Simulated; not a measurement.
**LaAl2N3: competing structures**

Method: DFT PBE, scalar-relativistic, plane waves, PAW. Settings: cutoff 420 eV, Γ-centred meshes spaced at most about 0.3 Å⁻¹, and about 0.25 Å⁻¹ or finer for metals (2π included), Gaussian smearing. No spin polarisation.

The zero of energy is the elements' standard structures at the same level (N₂ as a molecule); no fitted shifts are applied.

These are static total energies at zero pressure. Larger cells and other orderings weren't all tried, so the list isn't exhaustive. No dispersion correction is applied, so the spacing and binding between layers, chains or molecules are poorly described (P4mm at 18.0 Å³/atom), and this can change margins and order among such cells. The zero gap of P4mm at 15.8 Å³/atom may come from the functional, which often closes small gaps.

Invented guesses were relaxed alike, and ends that match in structure were merged. ΔE counts from the first row. Coordination counts N atoms around Al and La (those within 1.25 times the shortest such distance or 1.15 times the sum of covalent radii; a plus sign parts nearer from farther groups; the shortest distance is added where it is long for a bond; a slash parts the counts of unlike sites). The ends were matched against large subsets of the Crystallography Open Database and the Materials Project, so a missing match doesn't prove that a structure is unreported.

| # | reached from | type and space group | atoms | Å³/atom | coordination | ΔE (meV/atom) | gap on mesh (eV) | in databases |
| --- | --- | --- | --- | --- | --- | --- | --- | --- |
| 1 | K3BrCl2 type (P-3m1) | P-3m1 (No. 164) | 6 | 11.4 | La 6, Al 6 | 0 | 0.00 | no match |
| 2 | random cell | P4mm (No. 99) | 6 | 18.0 | La 4+4, Al 4/5 | 19 | 0.00 | no match |
| 3 | CaB2Rh3 type (P6/mmm) | P6/mmm (No. 191) | 6 | 11.5 | La 12, Al 6 | 469 | 0.00 | no match |
| 4 | Ce2FeRu3 type (R-3m) | R-3m (No. 166) | 6 | 20.5 | La 6, Al 3 | 503 | 0.00 | no match |
| 5 | random cell | P4mm (No. 99) | 6 | 15.8 | La 4, Al 1+2 | 667 | 0.00 | no match |
| 6 | random cell | P6/mmm (No. 191) | 6 | 29.7 | La 6, Al 6 from 4.1 Å | 2715 | 0.00 | no match |

The lowest: Space group P-3m1 (No. 164), trigonal, a = 3.164 Å, c = 7.904 Å. Around La lie 6 N at 2.50 Å, 6 La at 3.16 Å and 6 Al at 3.33 Å; Al has 6 N at 2.12–2.17 Å, 3 Al at 2.96 Å, 6 Al at 3.16 Å and 3 La at 3.33 Å; N on a site of symmetry -3m is surrounded by 6 Al at 2.17 Å; N on a site of symmetry 3m is surrounded by 3 Al at 2.12 Å and 3 La at 2.50 Å. Its energy over the elements is −0.80 eV/atom. Whether it is stable depends on the other phases of the system, which aren't compared here. An observed structure of this formula, if there is one, may be missing.

Space group P-3m1 (No. 164). a = 3.164 Å, b = 3.164 Å, c = 7.904 Å, α = 90.00°, β = 90.00°, γ = 120.00°
| atom | site | symmetry | x | y | z |
| --- | --- | --- | --- | --- | --- |
| La | 1a | -3m. | 0.0000 | 0.0000 | 0.0000 |
| Al | 2d | 3m. | 0.3333 | 0.6667 | 0.6476 |
| N | 1b | -3m. | 0.0000 | 0.0000 | 0.5000 |
| N | 2d | 3m. | 0.3333 | 0.6667 | 0.2155 |

The second: Space group P4mm (No. 99), tetragonal, a = 3.729 Å, c = 7.778 Å. La has 4 N at 2.64 Å, 1 Al at 2.94 Å, 4 N at 3.13 Å and 4 Al at 3.30 Å; around Al on its first site lie 4 N at 1.91 Å, 4 Al at 2.80 Å and 1 La at 2.94 Å; Al on its second site has 5 N at 1.93–2.01 Å, 4 Al at 2.80 Å and 4 La at 3.30 Å; N on a site of symmetry 2mm is surrounded by 4 Al at 1.91–1.93 Å, 4 N at 2.64 Å, 2 La at 3.13 Å and 2 N at 3.14 Å; 1 more site not described. Counting N atoms around Al and La, the first has La 6, Al 6 and the second has La 4+4, Al 4/5. Cells relaxed within their symmetry can be saddle points.

```cif
data_structure
_symmetry_space_group_name_H-M 'P4mm'
_symmetry_Int_Tables_number 99
_cell_length_a 3.7286
_cell_length_b 3.7286
_cell_length_c 7.7780
_cell_angle_alpha 90.000
_cell_angle_beta 90.000
_cell_angle_gamma 90.000
_cell_volume 108.13
loop_
_atom_site_label
_atom_site_type_symbol
_atom_site_symmetry_multiplicity
_atom_site_Wyckoff_symbol
_atom_site_fract_x
_atom_site_fract_y
_atom_site_fract_z
_atom_site_occupancy
La1 La 1 b 0.50000 0.50000 0.34707 1
Al1 Al 1 b 0.50000 0.50000 0.72444 1
Al2 Al 1 a 0.00000 0.00000 0.60311 1
N1 N 2 c 0.50000 0.00000 0.66963 1
N2 N 1 a 0.00000 0.00000 0.34478 1
```

Some types were kept out of the candidates beforehand, so the set may lack a known form.
